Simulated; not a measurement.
Two free-standing sheets computed with an electronic-structure code: GeH (chair-type functionalised monolayer, relaxed with r2SCAN, a = 4.012 Å); ZnSe (honeycomb monolayer, relaxed with r2SCAN, a = 4.054 Å). Levels count from the vacuum; they are Kohn-Sham or hybrid levels of free sheets, without interface dipoles, strain from stacking or quasiparticle shifts. The cells were built from prototypes, so some may not be known phases; no magnetic order is allowed.

```json
{"level": "PBE", "GeH valence top (eV)": "-4.86", "GeH conduction bottom (eV)": "-3.64", "ZnSe valence top (eV)": "-5.94", "ZnSe conduction bottom (eV)": "-4.07"}
{"level": "r2SCAN", "GeH valence top (eV)": "-5.04", "GeH conduction bottom (eV)": "-3.50", "ZnSe valence top (eV)": "-6.19", "ZnSe conduction bottom (eV)": "-3.73"}
{"level": "HSE06", "GeH valence top (eV)": "-5.25", "GeH conduction bottom (eV)": "-3.27", "ZnSe valence top (eV)": "-6.54", "ZnSe conduction bottom (eV)": "-3.45"}
{"level": "HSE06+SOC", "GeH valence top (eV)": "-5.14", "GeH conduction bottom (eV)": "-3.27", "ZnSe valence top (eV)": "-6.41", "ZnSe conduction bottom (eV)": "-3.45"}
{"level": "PBE0", "GeH valence top (eV)": "-5.57", "GeH conduction bottom (eV)": "-2.97", "ZnSe valence top (eV)": "-6.89", "ZnSe conduction bottom (eV)": "-3.15"}
```

Question: Work out the band offsets of the pair with HSE06+SOC.

Answer: Valence offset: -5.14 − (-6.41) = 1.27 eV, with GeH on top. Conduction offset: |-3.27 − (-3.45)| = 0.18 eV, with ZnSe lower.

Question: Which type of alignment is that, and where do carriers collect?

Answer: Type II: holes collect in GeH and electrons in ZnSe, across an interlayer gap of -3.45 − (-5.14) = 1.69 eV. All levels in the table give this type.

Question: What is the lattice mismatch?

Answer: (4.054 − 4.012)/4.012 = +1.0 %, small enough for a commensurate stack with little strain.

Question: Do the edges of ZnSe straddle the water redox levels at pH 0, −4.44 and −5.67 eV?

Answer: The conduction bottom, -3.45 eV, lies 0.99 eV above H⁺/H₂, and the valence top, -6.41 eV, 0.74 eV below O₂/H₂O: yes, before overpotentials and solvation.

Only the levels marked +SOC include spin-orbit coupling.

The meshes of the hybrids are coarse, so their gaps aren't converged to the digits shown.

For some runs the program warns that the potential is rough where the density is thin, which bears on empty states near the vacuum.

Timing: 14 timed runs behind this (inputs of 2 to 4 atoms) needed 6.8 to 85 s of wall time each (median 44 s), on 2 threads of AMD EPYC 7R13 (Zen 3), plus one NVIDIA H100 GPU for 10 of the runs. Among them: PBE band structure (2 runs), 6.8 to 7 s each on 2 threads; r2SCAN single point (2 runs), 13 to 15 s each on 2 threads; PBE relaxation (2 runs), 40 to 43 s each on one NVIDIA H100 GPU, with 2 threads; r2SCAN relaxation (2 runs), 39 to 51 s each on one NVIDIA H100 GPU, with 2 threads; PBE0 single point (2 runs), 44 to 70 s each on one NVIDIA H100 GPU, with 2 threads; HSE06 single point (2 runs), 47 to 67 s each on one NVIDIA H100 GPU, with 2 threads. The times give a sense of scale, and aren't a controlled comparison. The hosts were shared with other jobs. The program was a development build.
